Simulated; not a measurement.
# Notes on PaCl₄

```
Cl Pa
1.0
    -4.31717    4.31283    3.95458
     4.14039   -4.26709    3.70783
     4.40200    4.35192   -3.90386
Cl Pa
8 2
Direct
  0.34639 0.81472 0.54384
  0.77638 0.72246 0.43601
  0.79076 0.83559 0.98181
  0.80938 0.35975 0.06900
  0.64139 0.19959 0.45666
  0.19040 0.67136 0.95481
  0.27478 0.19977 0.07772
  0.21250 0.26810 0.58977
  0.09663 0.85096 0.24585
  0.85840 0.10377 0.74680
```

Single point with r2SCAN, no spin polarisation. Cutoff 500 eV, PAW datasets, 3×3×3 (shifted by 0.5, 0.5, 0.5 steps) k mesh, methfessel-paxton filling (width 0.0881 eV).

(1) Which atom feels the largest force, and which way?

(2) Is it stable against the elements?

(3) What do density and ELF say about some of the short contacts?

(4) Is there a gap?

Origin: a known structure type with other elements, at an estimated volume, so it need not be a known compound. Caveats: many states at the Fermi level without spin polarisation, so a magnetic state may lie lower; the Fermi level lies in a narrow band between gaps, which spin or distortion may split; the k mesh is coarse if the cell is a metal; atoms or cell far from equilibrium.

## Answers

(1) The largest is on Cl3: 3.24 eV/Å, components (0.09, -3.02, -1.17). It makes 164° with the line to a nearest neighbour, Pa9 at 2.42 Å, pointing away from it.

(2) -2.01 eV an atom against the elements' usual phases (free molecules for gases, crystals otherwise, with no correction for O₂ or N₂), so it is bound against them; other compounds may still compete. Relaxing would lower it.

(3) Cl–Pa at 2.42 Å: least valence density 0.73 e/Å³ and ELF 0.43 there. Cl–Cl at 3.03 Å: least valence density 0.15 e/Å³ and ELF 0.09 there. Both are smooth PAW fields, read partly inside the augmentation spheres.

(4) It is a metal, with about 16 states/eV a cell as the mean within 0.25 eV of the Fermi level, mostly Pa f (95 %).

The run behind this (10 atoms in its input) took 2 min of wall time on one thread (processor not recorded). The program was a development build.
